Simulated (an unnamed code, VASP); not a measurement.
**Cross-check of Al26SbN27 (Sb_Al) between VASP and the unnamed code**

Aim: how closely do two programs agree when they are given the same cell, functional and k mesh? The cell is taken from a series of runs on this material, whose earlier steps may have relaxed, scaled, displaced or heated it; both programs get it as it stands.

Main program and level: unnamed code; plane waves, with VASP 6.6.1 beside it; r2SCAN.

### Step 1. Set-up

The cell holds 54 atoms: 26 Al, 27 N and 1 Sb. Its edges and angles: a = 9.269 Å, b = 9.269 Å, c = 9.269 Å, α = 60.0°, β = 60.0°, γ = 60.0°. It derives from AlN (AlN (F-43m)). Nearest the centre at fractional (0.333, 0.667, 0.667): Sb54 at 0.36 Å, N43 at 1.98 Å, N44 at 2.06 Å, N35 at 2.29 Å, N41 at 2.29 Å, Al16 at 3.03 Å, Al17 at 3.07 Å, Al13 at 3.09 Å. The cell carries charge −1.

Coordinates:

```xyz
54
Lattice="0.0000 6.5542 6.5542 6.5542 0.0000 6.5542 6.5542 6.5542 0.0000" Properties=species:S:1:pos:R:3 pbc="T T T"
Al    6.5510   13.0937    6.5583
Al    2.1871    8.7358    6.5596
Al    4.4198   10.8477    6.5709
Al    2.1807    6.5491    8.7291
Al    4.3612    2.1750    2.1980
Al    6.5521    4.3660    2.2066
Al   10.9218    6.5562    4.3731
Al    6.5509    2.1754    4.3952
Al    8.7426   10.8761   10.9091
Al    6.5459    2.1880    8.7264
Al    2.1848    4.3650    2.2014
Al    4.3749    6.5312    2.2274
Al    8.7416    8.7358    4.3730
Al    4.3615    4.3648    4.3948
Al    6.5082    6.5571    4.3550
Al   10.8811    8.6954    6.5279
Al    6.5703    4.3847    6.5528
Al   13.0970   10.9108   10.9050
Al    2.1781    6.5461    4.3742
Al   10.9289    8.7427   10.9066
Al    8.7255   10.9191    6.5581
Al    4.3676    6.5553    6.5595
Al    6.4795    8.7881    6.5705
Al    4.3738    4.3602    8.7263
Al    6.5507    6.5530    8.7559
Al    8.7170    8.7434    8.7820
N     1.0905    1.0851    1.0899
N     3.2832    3.2700    1.1110
N     5.4586    5.4462    1.1110
N     3.2713    1.0855    3.2397
N     5.4595    3.2734    3.3011
N     7.6506    5.4646    3.2839
N     5.4907    1.0774    5.4709
N     7.6499    3.2668    5.4714
N    10.0669    5.1695    5.3032
N     1.0994    3.2827    3.2572
N     3.2828    5.4481    3.3026
N     5.4521    7.6426    3.2479
N     3.2633    3.3047    5.4705
N     5.4527    5.4641    5.4710
N     7.3547    7.8822    5.3020
N     5.4547    3.2691    7.6170
N     7.6164    5.4307    7.7325
N     9.8818    7.6963    7.8256
N     1.0838    5.4520    5.4655
N     3.2808    7.6490    5.4622
N     5.4589    9.8277    5.4476
N     3.2710    5.4588    7.6440
N     5.4563    7.6514    7.6650
N     7.6321    9.8268    7.6652
N     5.4680    5.4679    9.8121
N     7.6341    7.6510    9.8571
N     9.8285    9.8206    9.8025
Sb    8.8573    6.6725    6.2324
```

### Step 2. The unnamed code: single point, r2SCAN

The unnamed code runs on its PAW soft_1 files.

With cell and atoms fixed, the geometry can't cause a difference; cores, projectors, grids and the points listed under the comparison can.

input.yaml reads:

```yaml
crystal:
  checkpoint: "../qm1_M1.relax.run"
  host: checkpoint
total_charge: -1
basis:
  ecutwfc: 500
  xc_grid: 2
hamiltonian:
  xc: r2scan
  pseudopotentials: { kind: paw, paw: { folder: soft_1 } }
kpoints:
  mp_grid: { grid: [2, 2, 2], shift: [0.5, 0.5, 0.5] }
magnetization:
  spin_polarized: true
  initial_magnetization: 1
  spin_locking: { lock_magnetization: hard }
scf:
  occupations: { method: fermi_dirac, width: 0.01 }
  max_iter: 100
output:
  forces: true
  eigenvalues: true
  charged_corrections:
    epsilon: 4.64
    static_epsilon: 8.51
    defect_position: [0.333333, 0.666667, 0.666667]
  eigenstates: { localisation: true }
  populations: true
  efg: {}
checkpoint:
  read: "../qm1_M1.relax.run"
  write: "../qm1_M1.point.run"
  compress: false
  write_wavefunctions: false
  write_every: 100000
```

Launch:

```
dft run input.yaml --threads 4 --pin off --max-ram 7536MiB --backend cpu --events-out ev --progress --plain --runs-dir out
```

Numbers of over 12 decimals in the logs are rounded to 6 here.

Output:

```text
Warning: This run holds its total moment fixed (magnetization.spin_locking.lock_magnetization: hard) and mixes its density by anderson or broyden (scf.mixing.algorithm, typed or taken by auto). Slabs with a fixed moment have converged under broyden above another state at the same moment, at the default mixing steps and at smaller ones, and under scf.lower_state_search: standard, light or off a state that such a mixer [...]
crystal.checkpoint: the structure is that of <dir>, a `relax` run, at its step 22: its result, under r2scan at a charge of -1 e; 54 atoms read, 0 with a starting moment; crystal.structure_sha256 for this input is
Sb: output.efg is read without spin–orbit coupling, which moves field gradients at and beside such atoms by some per cent and up to a factor of two; PAW files take it under magnetization.noncollinear and magnetization.spin_orbit
Engine: dft, aarch64-unknown-linux-gnu
Pseudopotentials: kind: paw
Pseudopotential: Al, paw, valence charge 3, recommended cutoff 500 eV (meta_gga), soft_1/Al.paw
Pseudopotential: N, paw, valence charge 5, recommended cutoff 500 eV (meta_gga), soft_1/N.paw
Pseudopotential: Sb, paw, valence charge 15, recommended cutoff 500 eV (meta_gga), soft_1/Sb.paw
Functional definition: r2SCAN
  parameter k0 = 0.174
  parameter k1 = 0.065
  parameter a1 = 4.9479
  exchange = r2scan_x(k0 = k0, k1 = k1, a1 = a1)
  correlation = r2scan_c
Crystal: 54 atoms, lattice volume = 563.102 Å³
Basis set: ecut = 500 eV, 14331 PW (Γ), exchange–correlation on 144×144×144 points (8 copies of the dense FFT grid, shifted against one another)
Bands: 169, of which v1, the nominal top of the filled ones, is band 115 counted from 1 (114 counted from 0)
Symmetry: 1 space group operations
Space group: P1 (ITA 1), of the structure as read, at distance tolerance 8.3e-5 Å
Magnetic group: BNS 1.1 (UNI 1), of the structure as read, at distance tolerance 8.3e-5 Å
k-points: 4 of 8 (time reversal used)
Non-local potential: Al, projectors of the file, l = 0: 2, l = 1: 2, l = 2: 1
Non-local potential: N, projectors of the file, l = 0: 2, l = 1: 2, l = 2: 1
Non-local potential: Sb, projectors of the file, l = 0: 2, l = 1: 2, l = 2: 2, l = 3: 1
PAW form: soft (Blöchl's): semilocal exchange-correlation on the pseudo side does not see the compensation charge
PAW frozen core: Al, regenerated for the run's functional (the file was generated under x = pbe(κ = 0.804, μ = 0.219515), c = pbe(β = 0.066725))
PAW frozen core: N, regenerated for the run's functional (the file was generated under x = pbe(κ = 0.804, μ = 0.219515), c = pbe(β = 0.066725))
PAW frozen core: Sb, regenerated for the run's functional (the file was generated under x = pbe(κ = 0.804, μ = 0.219515), c = pbe(β = 0.066725))
PAW one-centre angular grid: Al, 302 points (default); XC on 160 Gauss nodes
PAW one-centre angular grid: N, 302 points (default); XC on 160 Gauss nodes
PAW one-centre angular grid: Sb, 590 points (default); XC on 160 Gauss nodes
Initial density: read from a saved state, or passed on in memory by an earlier SCF of this step, an earlier step, the calling program or the single point that the run made first
Stability of the state it starts from, as read at its close in the collinear treatment: not read, because the mixer in use, unlike msr1, does not test its closes by its own steps (another_mixer); its run was given moments
Starting moments: Σ|m| = 1 μB on 54 of 54 sites; this step starts from the density that it was given
Initial wavefunctions: pseudopotential atomic-orbital guess — the wavefunctions supplied were not used: k-point sampling differs
Functional: x = r2scan, c = r2scan; τ floored in thin density (d = 2e-4 eV/Å³)
iter 1 solved again at ethr=3.80e-5 eV; its pass at ethr=3.10e-3 eV (dr2=8.71e-2 eV) is discarded
SCF iter   1: F=—  HF=-31007.740202 eV  |F-HF|=—  |Δ(HF+E_count)|=         —  Δρ=2.26e-3 (↑1.89e-3 ↓2.26e-3)  dr2=9.16e-2  dr2_τ=1.81e-3  dr2_m=3.26e-3  M=1.000 μB ∫|m|=1.153 μB  β_m=1.20  ethr=3.80e-5  ⟨swp⟩=9.5  Hψ=9408  notcnv=0
preconditioner: auto → Resta (q_TF=auto, 2.348 Å⁻¹)  ε∞=3.7  [insulator: Δε(μ)=0.684 eV  Ē_g=14.106 eV  σ=0.010 eV  W_gap=1.00  n_scr=136 (ndim 8)  ℏωp=23.2 eV  f_vac=0.000  D(μ)=0.00/eV (n_scr^D=0)  ε∞_Penn≈3.7]
spin=Collinear: Resta preconditioning applied to the charge; magnetization (m = ρ↑ − ρ↓) channel mixes plain (no charge-response kernel on spin).
[...]
F (periodic)     = -31007.727566  (uncorrected; the corrections below are reported, never added to it)
  E_corr1          = +0.542727  (monopole, q²α_M/2εL)
  F Makov-Payne    = n/a  (the rows are of the electrons' constant alone; dft place-levels tells what screens the charge)
  no potential alignment in this run, which stands beside a crystal: run the host's input off dft write-host-input, and read the two finished runs by dft place-levels (neither reads a slab, a wire or a sheet, whose cell leaves a vacuum)
--- Band table (eV; the first three rows and the last of 8) ---
  k-point 0 ↑: bands = [... 111 lower, 7.0639, 7.0750, 9.7474, 10.4443, 11.8942, 12.2116, 12.2905, 12.4996, ... 50 higher]
  k-point 1 ↑: bands = [... 111 lower, 6.8869, 7.0255, 9.7568, 10.7724, 11.4767, 12.3930, 12.4216, 12.8879, ... 50 higher]
  k-point 2 ↑: bands = [... 111 lower, 6.8810, 7.0278, 10.0533, 10.5811, 11.7622, 12.0588, 12.5914, 12.7778, ... 50 higher]
  k-point 3 ↓: bands = [... 111 lower, 6.9072, 7.1190, 10.2448, 11.3036, 11.9857, 12.2799, 12.6599, 12.9018, ... 50 higher]
--- Löwdin populations: 54 sites ---
  site symbol       q [e]    m [muB]
     0     Al      1.9007     0.0035
     1      N      6.0556     0.0007
     2     Al      1.8977     0.0040
     3      N      6.0585    -0.0000
     4     Al      1.9108     0.0029
     5      N      6.0561     0.0012
     6     Al      1.9064     0.0070
     7      N      6.0584     0.0074
     8     Al      1.9072     0.0025
     9      N      6.0534     0.0009
    10     Al      1.9102     0.0060
    11      N      6.0514     0.0157
    12     Al      1.9717     0.0145
    13      N      6.0604     0.0054
    14     Al      1.9030     0.0048
    15      N      6.0587     0.0056
    16     Al      1.9351     0.0260
    17      N      6.0681     0.1103
    18     Al      1.8990     0.0019
    19      N      6.0580     0.0108
    20     Al      1.9138     0.0095
    21      N      6.0614     0.0008
    22     Al      1.9098     0.0031
    23      N      6.0646    -0.0002
[...]
46     Al      1.9109     0.0029
    47      N      6.0561     0.0012
    48     Al      1.8991     0.0019
    49      N      6.0579     0.0107
    50     Al      1.9139     0.0095
    51      N      6.0614     0.0008
    52     Al      1.9098     0.0032
    53      N      6.0646    -0.0002
  spilling = 0.008376 (of n_electrons = 229.000000)
```

Run time: 1.9 min. Hardware: 4 threads of Arm Neoverse V1, shared host; peak memory 3 GiB.

### Step 3. VASP: single point, r2SCAN

The same cell, functional, mesh and smearing now go to VASP, with its own data sets.

Lines of VASP's logs that name or quote its potential files are left out.

INCAR reads:

```
SYSTEM = Al26SbN27
PREC = Accurate
ENCUT = 580
EDIFF = 1E-06
NELM = 200
ISMEAR = -1
SIGMA = 0.01
LREAL = Auto
ALGO = Normal
METAGGA = R2SCAN
LASPH = .TRUE.
NELECT = 219
NBANDS = 152
ISPIN = 2
MAGMOM = 0 0 0 0 0 0 0 0 0 0 0 0 0 0 0 0 -0 0 0 0 0 0 0 0 0 0 0 -0 0 0 0 0.01 0 0 0.09 0.01 0 -0 0 0 0.09 0 0.14 -0.01 0 0 0.01 0 -0 0 0.01 0 -0 0.07
LORBIT = 11
LWAVE = .FALSE.
LCHARG = .FALSE.
ISIF = 2
ISYM = 0
NUPDOWN = 1
GGA_COMPAT = .FALSE.
LMIXTAU = .TRUE.
KPAR = 4
```

POSCAR reads:

```
Al26SbN27
1.0
    0.0000000000      6.5541898631      6.5541898631
    6.5541898631      0.0000000000      6.5541898631
    6.5541898631      6.5541898631      0.0000000000
Al N Sb
26 27 1
Direct
    0.9994351151      0.0011899155      0.9983301140
    0.9999979261      0.0008277577      0.3328652942
    0.9916367485      0.0109063160      0.6634432028
    0.9991628585      0.3326655066      0.0000574125
    0.0009038168      0.3344603906      0.3309483880
    0.0015643519      0.3351031493      0.6645769844
    0.0005707821      0.6666448177      0.9997323005
    0.0015068791      0.6690844981      0.3304091949
    0.9949840158      0.6694688229      0.6644269978
    0.3332587934      0.9981595340      0.0005807789
    0.3342533827      0.0016179901      0.3317258156
    0.3344147129      0.0054233320      0.6620751959
    0.3331626132      0.3340379604      0.9996991343
    0.3355240402      0.3350111369      0.3304375141
    0.3359673711      0.3284997421      0.6644764096
    0.3312543071      0.6647382443      0.9954376427
    0.3331642983      0.6666251213      0.3358324365
    0.6651374684      0.9986840224      0.9995727418
    0.6669250564      0.0004679315      0.3318477871
    0.6652492890      0.9988115620      0.6686599739
    0.6676397449      0.3329543073      0.9983341581
    0.6672990043      0.3335155786      0.3328628501
    0.6773585767      0.3251306828      0.6634786085
    0.6646668866      0.6667465844      0.0005799083
    0.6681415832      0.6677885236      0.3316794174
    0.6719693437      0.6679356006      0.6620500378
    0.0827371362      0.0835560200      0.0828228506
    0.0837426357      0.0857599693      0.4151767557
    0.0838079782      0.0857059092      0.7471411496
    0.0803983218      0.4138980699      0.0852216516
    0.0850562509      0.4186095341      0.4143729887
    0.0837564744      0.4172815958      0.7499992277
    0.0806860235      0.7540342173      0.0836971757
    0.0830202873      0.7517668128      0.4154131823
    0.0309573782      0.7781713383      0.7577792944
    0.4150455789      0.0819249783      0.0858085732
    0.4171311525      0.0867597666      0.4141097513
    0.4148781789      0.0806627566      0.7511863837
    0.4204858197      0.4141707610      0.0837201136
    0.4182369555      0.4165018338      0.4154408757
    0.4447197409      0.3642323426      0.7579023003
    0.4143434203      0.7478156588      0.0844355620
    0.4231478758      0.7566270536      0.4054428031
    0.4302697611      0.7637221720      0.7439844204
    0.7501843667      0.0837100688      0.0816492021
    0.7499357182      0.0834595398      0.4171077830
    0.7488669156      0.0822928753      0.7505934028
    0.7500427510      0.4162392449      0.0828263564
    0.7521982012      0.4172879580      0.4152004807
    0.7521815277      0.4173246462      0.7471416728
    0.7485225594      0.7485527515      0.0857301541
    0.7532632502      0.7506781925      0.4140807211
    0.7472005961      0.7484025595      0.7511743707
    0.3087781362      0.6421213883      0.7092778753
```

KPOINTS reads:

```
Points of the shifted mesh
8
Reciprocal
 0.2500000000  0.2500000000  0.2500000000 1
 0.2500000000  0.2500000000  0.7500000000 1
 0.2500000000  0.7500000000  0.2500000000 1
 0.2500000000  0.7500000000  0.7500000000 1
 0.7500000000  0.2500000000  0.2500000000 1
 0.7500000000  0.2500000000  0.7500000000 1
 0.7500000000  0.7500000000  0.2500000000 1
 0.7500000000  0.7500000000  0.7500000000 1
```

The projector-augmented-wave data sets are Al, N and Sb (PBE family, release 64).

Launch:

```
mpirun -np 8 vasp_std
```

Output:

```text
[banner, memory and clock lines left out]
running    8 mpi-ranks, on    1 nodes
[...]
|                                                                             |
|           W    W    AA    RRRRR   N    N  II  N    N   GGGG   !!!           |
|           W    W   A  A   R    R  NN   N  II  NN   N  G    G  !!!           |
|           W    W  A    A  R    R  N N  N  II  N N  N  G       !!!           |
|           W WW W  AAAAAA  RRRRR   N  N N  II  N  N N  G  GGG   !            |
|           WW  WW  A    A  R   R   N   NN  II  N   NN  G    G                |
|           W    W  A    A  R    R  N    N  II  N    N   GGGG   !!!           |
|                                                                             |
|     For optimal performance we recommend to set                             |
|       NCORE = 2 up to number-of-cores-per-socket                            |
|     NCORE specifies how many cores store one orbital (NPAR=cpu/NCORE).      |
|     This setting can greatly improve the performance of VASP for DFT.       |
[...]
DAV:   5    -0.639096085670E+03   -0.57829E-01   -0.57788E-01  6040   0.203E+00BRMIX: very serious problems
 the old and the new charge density differ
 old charge density:   218.00000 new  219.00000
BRMIX: very serious problems
 the old and the new charge density differ
 old charge density:   218.00000 new  219.00000
BRMIX: very serious problems
 the old and the new charge density differ
 old charge density:   218.00000 new  219.00000
BRMIX: very serious problems
 the old and the new charge density differ
 old charge density:   218.00000 new  219.00000
    0.471E+01
DAV:   6    -0.535696333566E+03    0.10340E+03   -0.22695E+02  5640   0.335E+01    0.215E+01
DAV:   7    -0.515669972731E+03    0.20026E+02   -0.11667E+01  5376   0.101E+01    0.119E+01
DAV:   8    -0.532085083098E+03   -0.16415E+02   -0.13551E+01  5296   0.104E+01    0.651E+00
DAV:   9    -0.516093531663E+03    0.15992E+02   -0.74557E+00  5144   0.904E+00    0.150E+00
[...]
DAV:  19    -0.519086089567E+03   -0.26446E-04   -0.27361E-05  5616   0.160E-02    0.723E-03
DAV:  20    -0.519086091154E+03   -0.15874E-05   -0.13985E-06  3480   0.402E-03    0.707E-03
DAV:  21    -0.519086091796E+03   -0.64195E-06   -0.83729E-07  3048   0.360E-03
   1 F= -.51908609E+03 E0= -.51908609E+03  d E =-.144172E-12  mag=     1.0000
```

Parts of OUTCAR (step 3):

```text
  FREE ENERGIE OF THE ION-ELECTRON SYSTEM (eV)
  ---------------------------------------------------
  free  energy   TOTEN  =      -519.0860917960 eV

  energy  without entropy=     -519.0860917960  energy(sigma->0) =     -519.08609180

 magnetization (x)
# of ion       s       p       d       tot
------------------------------------------
    1        0.000   0.000   0.000   0.001
    2        0.000   0.001   0.000   0.001
    3       -0.000   0.001   0.000   0.001
    4        0.000   0.001   0.000   0.002
    5        0.000   0.001   0.000   0.001
    6        0.001   0.001   0.000   0.002
    7       -0.000   0.003   0.000   0.003
    8        0.000   0.001   0.000   0.001
    9       -0.001   0.000   0.000  -0.001
   10        0.000   0.001   0.000   0.001
   11        0.000   0.003   0.000   0.003
   12        0.000   0.001   0.000   0.001
   13       -0.000   0.003   0.000   0.003
[...]
--------------------------------------------------
tot          0.107   0.418   0.012   0.537
```

The run ends at a pressure of 7.72 GPa, with forces up to 0.24 eV/Å.

### Step 4. Side by side

Known differences besides the potentials themselves: VASP starts from the moments at which the unnamed code ended; VASP keeps PBE cores, the unnamed code makes them for the functional; the cutoff is 500 eV in the unnamed code and 580 eV in VASP (PREC = Accurate, projectors in real space); site moments are counted in spheres of each program's own size. Total energies have different zeros and are not compared.

Compared:

```tsv
quantity	unnamed code	VASP	difference
total moment, fixed by the input (μB)	1.00	1.00	0.00
moment on Sb54 (μB)	0.07	0.15	-0.08
moment on N43 (μB)	0.14	0.14	0.00
moment on N35 (μB)	0.09	0.09	0.00
moment on N41 (μB)	0.09	0.09	0.00
```

Forces on 8 of the 54 atoms, those with the largest forces and the largest differences (eV/Å; atoms numbered as in POSCAR):

```tsv
atom	unnamed code x, y, z	VASP x, y, z
Al3	0.071, 0.000, 0.181	0.069, 0.002, 0.194
Al11	0.156, 0.033, 0.031	0.162, 0.030, 0.035
Al13	0.149, 0.088, -0.032	0.152, 0.089, -0.032
Al23	-0.011, 0.081, 0.187	-0.015, 0.082, 0.197
Al25	0.034, 0.154, 0.031	0.034, 0.157, 0.039
N35	-0.226, 0.067, -0.055	-0.220, 0.053, -0.082
N41	0.065, -0.228, -0.052	0.051, -0.222, -0.079
N44	-0.055, -0.058, -0.001	-0.031, -0.032, 0.037
```

The forces differ by 6.8 meV/Å r.m.s., which is 11.5 % of the r.m.s. force of 0.060 eV/Å (both taken over all components). The cell carries a charge of -1 e against a uniform background, so its pressure also hangs on how the neutralising background is counted, and in a defect's cell a gap may be the spacing between its levels. The two runs ended with unlike total or site moments, perhaps in different magnetic states; the other differences may follow from that, so they don't measure the programs' precision.

### Step 5. Summary of results

```
difference in moment on Sb54 (single point, r2SCAN) : -0.081 μB
```

What this shows: The difference in moment on Sb54 is -0.081 μB (single point, r2SCAN). The data sets hold unlike numbers of valence electrons (229 in the unnamed code and 219 in VASP), so part of the differences may come from the potentials. The runs of the single point, r2SCAN pair ended with unlike moments, so it says little about numerical agreement. What causes the difference of the single point, r2SCAN pair stays open here. How closely two codes agree says nothing of how well the functional describes the real material.

[Lines on the potential files, build, host, timing and source positions are cut from VASP's logs without a mark.]

[Logs are printed without paths, hosts, clocks, repeated set-up lines and the standing remarks that a program may print on its own settings, such as how far it seeks lower states.]

[Hosts, paths, dates, database ids (printed as entryN), source tags and the programs' standing remarks are cut or masked in the printed files.]

[VASP runs that did not converge can be left out without a line of their own.]
